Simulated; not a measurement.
This log comes from an electronic-structure code, run on a 12-atom cell of ZrSn3O8 built on the cubic fluorite structure (relaxed group Cmmm). The cell was relaxed beforehand with PBEsol.

The cell:
```cif
data_structure
_symmetry_space_group_name_H-M 'P 1'
_symmetry_Int_Tables_number 1
_cell_length_a 6.2561
_cell_length_b 6.2561
_cell_length_c 3.5444
_cell_angle_alpha 90.000
_cell_angle_beta 90.000
_cell_angle_gamma 108.691
_cell_volume 131.41
loop_
_atom_site_label
_atom_site_type_symbol
_atom_site_fract_x
_atom_site_fract_y
_atom_site_fract_z
_atom_site_occupancy
Zr1 Zr 0.00000 0.00000 0.00000 1
O1 O 0.37420 0.62580 0.50000 1
O2 O 0.12551 0.87449 0.50000 1
Sn1 Sn 0.50000 0.00000 0.50000 1
O3 O 0.87428 0.62521 0.00000 1
O4 O 0.62521 0.87428 0.00000 1
Sn2 Sn 0.00000 0.50000 0.50000 1
O5 O 0.37479 0.12572 0.00000 1
O6 O 0.12572 0.37479 0.00000 1
Sn3 Sn 0.50000 0.50000 0.00000 1
O7 O 0.87449 0.12551 0.50000 1
O8 O 0.62580 0.37420 0.50000 1
```

Output, abridged:
```
Crystal: 12 atoms, lattice volume = 131.408 Å³
Basis set: ecut = 420 eV, 2535 PW (Γ)
Bands: 63, of which v1, the nominal top of the filled ones, is band 51 counted from 1 (50 counted from 0)
Symmetry: 8 space group operations
k-points: 52 of 96 (irreducible under 1 space group operation, time reversal used)
preconditioner: auto → Resta (q_TF=auto, 2.615 Å⁻¹)  ε∞=4.3  [insulator: Δε(μ)=0.831 eV  ℏωp=32.4 eV]
SCF 1 converged in 11 iterations: F = -26467.965435 eV  dr2 = 8.93e-11
SCF 1 converged in 6 iterations: F = -26467.729936 eV  dr2 = 5.80e-8
WARN: field response: ε∞ stands inside a basis, on 6×6×8 points; the force constants stand on the 4×4×6 k-mesh, whose period is 10.53 times the interband length at k = (0.0000, 0.0000, 0.0000), direct gap 1.035 eV, under 14 […]
Free energy (F): -26467.965435 eV
Fermi energy:    11.624623 eV
--- Per-component energies (eV) ---
  E_band       = -104.329354
  E_kinetic    = 2309.876733
  E_local      = -4734.222029
  E_nonlocal   = 381.487015
  E_hartree    = 2323.191605
  E_xc         = -1876.438751
  E_vxc        = -1226.394667
  E_paw        = -16346.311199
  E_vpaw       = -1481.478862
  E_ewald      = -8526.870948
  E_core_change = 1.302543
--- Band table (eV; the first three rows and the last of 52) ---
  k-point 0: bands = […, 10.5530, 10.6196, 10.6582, 11.1948, 11.2671, 11.5228, 12.5580, 14.4111, 15.8741, 16.3863, …]
  k-point 1: bands = […, 10.1856, 10.3540, 10.4679, 10.9465, 11.0038, 11.4871, 13.5352, 14.8390, 15.7466, 16.2843, …]
  k-point 2: bands = […, 10.7240, 10.7949, 11.0024, 11.0463, 11.1979, 11.3857, 14.9903, 15.3620, 15.5059, 16.0792, …]
  k-point 51: bands = […, 10.9064, 11.1006, 11.2361, 11.4189, 11.5115, 11.5311, 13.3235, 14.9861, 16.4404, 16.6862, …]
--- Phonons (Γ-DFPT): 18 representative perturbations + reference ---
  Γ frequencies (cm⁻¹): -312.25 0.00 0.00 0.00 46.16 116.56 125.72 125.80 131.70 136.30 138.46 150.58 216.78 218.57 268.38 288.32 302.81 309.07 411.78 413.20 418.77 425.58 436.66 444.16 452.76 472.17 494.05 494.74 506.10 510.68 523.30 534.27 535.48 556.63 561.79 638.13
  ε∞ (high-frequency dielectric tensor):
        5.701400     0.000000     0.000000
        0.000000     5.881640     0.000000
        0.000000     0.000000     5.789320
  Born effective charges Z* (e; rows j = field, columns β = displacement):
    site 0:
         5.68194    0.00000    0.00000
         0.00000    5.78593    0.00000
         0.00000    0.00000    5.99340
    site 1:
        -2.35471    0.00000    0.00000
         0.00000   -2.31796    0.00000
         0.00000    0.00000   -2.18844
    site 2:
        -2.32100    0.00000    0.00000
         0.00000   -2.70580    0.00000
         0.00000    0.00000   -3.05288
    site 3:
         4.60520   -0.02494    0.00000
        -0.14235    4.73915    0.00000
         0.00000    0.00000    4.55188
    site 4:
        -2.52590   -0.32525    0.00000
        -0.28830   -2.42007    0.00000
         0.00000    0.00000   -2.28479
    site 5:
        -2.52590    0.32525    0.00000
         0.28830   -2.42007    0.00000
         0.00000    0.00000   -2.28479
    site 6:
         4.60520    0.02494    0.00000
         0.14235    4.73915    0.00000
         0.00000    0.00000    4.55188
    site 7:
        -2.52590    0.32525    0.00000
         0.28830   -2.42007    0.00000
         0.00000    0.00000   -2.28479
    site 8:
        -2.52590   -0.32525    0.00000
        -0.28830   -2.42007    0.00000
         0.00000    0.00000   -2.28479
    site 9:
         4.56270    0.00000    0.00000
         0.00000    4.46354    0.00000
         0.00000    0.00000    4.52465
    site 10:
        -2.32100    0.00000    0.00000
         0.00000   -2.70580    0.00000
         0.00000    0.00000   -3.05288
    site 11:
        -2.35471    0.00000    0.00000
         0.00000   -2.31796    0.00000
         0.00000    0.00000   -2.18844
  ε∞ is read to err by 3.9e-2, Z* by 4.5e-2 e
  optical modes at Γ without the LO–TO term, one row a degenerate level:
      ω (cm⁻¹)  modes    IR ((D/Å)²/amu)
       -312.25      1             0.3044
         46.16      1             0.0000
        116.56      1             0.8554
        125.72      1             1.7387
        125.80      1             0.3294
        131.70      1             0.0000
        136.30      1             0.0000
        138.46      1             0.1767
        150.58      1             0.4726
        216.78      1             0.0272
        218.57      1             0.0268
        268.38      1            88.6788
        288.32      1            77.2327
        302.81      1            89.5078
        309.07      1            13.4151
        411.78      1             0.1696
        413.20      1             0.0209
        418.77      1             0.1118
        425.58      1             0.0000
        436.66      1             0.0000
        444.16      1             0.0000
        452.76      1             0.0000
        472.17      1             0.0000
        494.05      1             0.0000
        494.74      1             0.0576
        506.10      1             0.0000
        510.68      1             0.0000
        523.30      1             0.0021
        534.27      1             0.0000
        535.48      1             0.0000
        556.63      1             0.0308
        561.79      1             0.1026
        638.13      1             0.0000
  optical modes at Γ + LO–TO along q̂ = [1.0000, 0.0000, 0.0000]:
      ω (cm⁻¹)  modes    IR ((D/Å)²/amu)
       -312.25      1             0.3044
         46.16      1             0.0000
        116.56      1             0.8554
        125.72      1             1.7387
        126.45      1             0.0102
        131.70      1             0.0000
        136.30      1             0.0000
        138.78      1             0.0058
        150.58      1             0.4726
        216.80      1             0.0002
        218.57      1             0.0268
        288.32      1            77.2327
        302.81      1            89.5078
        309.07      1            13.4151
        411.78      1             0.1696
        413.16      1             0.0085
        418.77      1             0.1118
        425.58      1             0.0000
        436.66      1             0.0000
        444.16      1             0.0000
        452.76      1             0.0000
        472.17      1             0.0000
        494.05      1             0.0000
        494.38      1             0.2614
        506.10      1             0.0000
        510.68      1             0.0000
        523.30      1             0.0021
        534.27      1             0.0000
        535.48      1             0.0000
        556.63      1             0.0308
        557.73      1            18.8761
        575.49      1            70.2309
        638.13      1             0.0000
  optical modes at Γ + LO–TO along q̂ = [0.0000, 1.0000, 0.0000]:
      ω (cm⁻¹)  modes    IR ((D/Å)²/amu)
       -311.68      1             0.0529
         46.16      1             0.0000
        118.77      1             0.0413
        125.72      1             1.7387
        125.80      1             0.3294
        131.70      1             0.0000
        136.30      1             0.0000
        138.46      1             0.1767
        150.58      1             0.4726
        216.78      1             0.0272
        218.59      1             0.0004
        268.38      1            88.6788
        302.81      1            89.5078
        305.96      1             0.0300
        411.78      1             0.1696
        413.20      1             0.0209
        418.57      1             0.0345
        425.58      1             0.0000
        436.66      1             0.0000
        444.16      1             0.0000
        452.76      1             0.0000
        472.17      1             0.0000
        494.05      1             0.0000
        494.74      1             0.0576
        506.10      1             0.0000
        510.68      1             0.0000
        523.28      1             0.0182
        534.27      1             0.0000
        535.48      1             0.0000
        556.63      1             0.0308
        561.79      1             0.1026
        581.45      1            91.7708
        638.13      1             0.0000
  optical modes at Γ + LO–TO along q̂ = [0.0000, 0.0000, 1.0000]:
      ω (cm⁻¹)  modes    IR ((D/Å)²/amu)
       -312.25      1             0.3044
         46.16      1             0.0000
        116.56      1             0.8554
        125.80      1             0.3294
        129.88      1             0.0811
        131.70      1             0.0000
        136.30      1             0.0000
        138.46      1             0.1767
        151.68      1             0.0295
        216.78      1             0.0272
        218.57      1             0.0268
        268.38      1            88.6788
        288.32      1            77.2327
        309.07      1            13.4151
        411.53      1             0.0327
        413.20      1             0.0209
        418.77      1             0.1118
        425.58      1             0.0000
        436.66      1             0.0000
        444.16      1             0.0000
        452.76      1             0.0000
        472.17      1             0.0000
        494.05      1             0.0000
        494.74      1             0.0576
        506.10      1             0.0000
        510.68      1             0.0000
        523.30      1             0.0021
        534.27      1             0.0000
        535.48      1             0.0000
        556.20      1             0.9622
        561.79      1             0.1026
        590.51      1            90.8140
        638.13      1             0.0000
```

**Question.** Reconstruct the input.

**Answer.**
```yaml
crystal:
  # lattice and atoms as above
kpoints:
  mp_grid: { grid: [4, 4, 6] }
hamiltonian:
  xc: pbesol
scf:
  occupations: { method: fixed }
phonons:
  method: dfpt
  dielectric: true
  qpoints: [[0, 0, 0]]
  rigid_motions: translations
```
Frequencies at Γ with ε∞ and Born charges come from phonons by dfpt with dielectric on. The lines shown narrow the functional down without fixing it; this is the one that was run. Keys that aren't typed take their defaults; thresholds and the kind of smearing can't be read off these lines.

The log's warnings on the mesh tell which of these values aren't settled.

Wall time 89 s on 1 × NVIDIA H100 80GB HBM3 with 2 threads of AMD EPYC 7R13 Processor (Zen 3) (shared host); peak host memory 3.2 GiB.

(Calculated; spin-unpolarised; the phase may be known or hypothetical.)

No spin-orbit coupling is included; it can move band edges with weight on the heavy atoms by tenths of an eV.

For a response run the program warns that the ground state's bands aren't all converged, so ε∞ carries an extra error.
